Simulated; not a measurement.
## BP with Sb replacing P — gradients around a point defect

Defect: Sb replacing P, neutral cell, 54 atoms; a supercell of BP (zinc blende type, F-43m) built from a Materials Project structure (computed, not necessarily an observed phase), with the ions relaxed around the defect (PBE).

```cif
data_B27SbP26
_symmetry_space_group_name_H-M 'F-43m'
_symmetry_Int_Tables_number 216
_cell_length_a 13.5964
_cell_length_b 13.5964
_cell_length_c 13.5964
_cell_angle_alpha 90.000
_cell_angle_beta 90.000
_cell_angle_gamma 90.000
loop_
_atom_site_label
_atom_site_type_symbol
_atom_site_symmetry_multiplicity
_atom_site_Wyckoff_symbol
_atom_site_fract_x
_atom_site_fract_y
_atom_site_fract_z
B1 B 4 a 0.0000 0.0000 0.0000
B2 B 48 h 0.1669 0.9999 0.1669
B5 B 16 e 0.3411 0.8411 0.1589
B9 B 16 e 0.6667 0.6667 0.3333
B15 B 24 f 0.5000 0.6669 0.5000
Sb Sb 4 d 0.2500 0.7500 0.2500
P29 P 48 h 0.4181 0.7493 0.4181
P32 P 16 e 0.5834 0.5834 0.4166
P36 P 16 e 0.9166 0.4166 0.5834
P42 P 24 g 0.7500 0.4165 0.7500
```

One atom of each set is listed; the run and its k-mesh use a cell of 54 atoms with edges of 9.61, 9.61, 9.61 Å.

Level of theory: DFT, r2SCAN, plane waves and PAW, scalar-relativistic, 500 eV cutoff, Γ-centred 3×3×3 k-points, Fermi–Dirac smearing 0.01 eV.

Conventions: |V_zz| ≥ |V_yy| ≥ |V_xx|, η = (V_xx − V_yy)/V_zz, C_Q = eQV_zz/h.

Moments used: Q(121Sb) = -543.0 mb; Q(11B) = 40.59 mb. A dash for C_Q marks nuclei without such a moment.

Task: List the sites by distance from the defect with their parameters.

Result: The run is not spin-polarised.

```
site  atoms alike  distance (Å)  to the next image (Å)  V_zz (10²¹ V/m²)     η  C_Q (MHz)
  Sb            1          0.00                   9.61              0.00     –          0
  B5            4          2.15                   7.96             0.042  0.00      0.041
 P29           12          3.23                   6.38             -0.74  0.92          –
  B2           12          3.76                   6.71            -0.036  0.41     -0.036
 P42            6          4.53                   7.17            -0.019  0.39          –
 B15            6          4.94                   4.94             -0.21  0.74     -0.201
 P36            4          5.55                   5.55            -0.058  0.00          –
 P32            4          5.55                   5.55            -0.073  0.00          –
  B1            1          5.89                   5.89              0.00     –          0
  B9            4          5.89                   5.89            <0.005     –         ≈0
```

In the pure host every site is cubic and has no gradient, so all of these come from the defect and its images; values under about 0.05 can also be noise of the relaxation.

The impurity has 4 B at 2.15 Å.

The defect repeats with the cell of 54 atoms, so it feels its images. B15, P36, P32, B1 and B9 lie about as near to a second image as to the first, so V_zz and η there (zeros too) aren't those beside a lone defect. The relaxation keeps the site symmetry -43m of the start, so the impurity can't leave its site; a start off the site could end lower. Without spin–orbit coupling (the program notes it for Sb) the gradients can shift by some per cent, and by up to a factor of two, as the program warns. Where η is near 1 the sign of V_zz means little.

Time and hardware: the run behind this (54 atoms in its input) took 2.8 min of wall time on one thread of Arm Neoverse V1. Launch command: `dft run input.yaml --threads 1 --pin off --max-ram 3072MiB --backend cpu --events-out ev --progress --plain --runs-dir out`. The machine was shared, and the program was a development build.
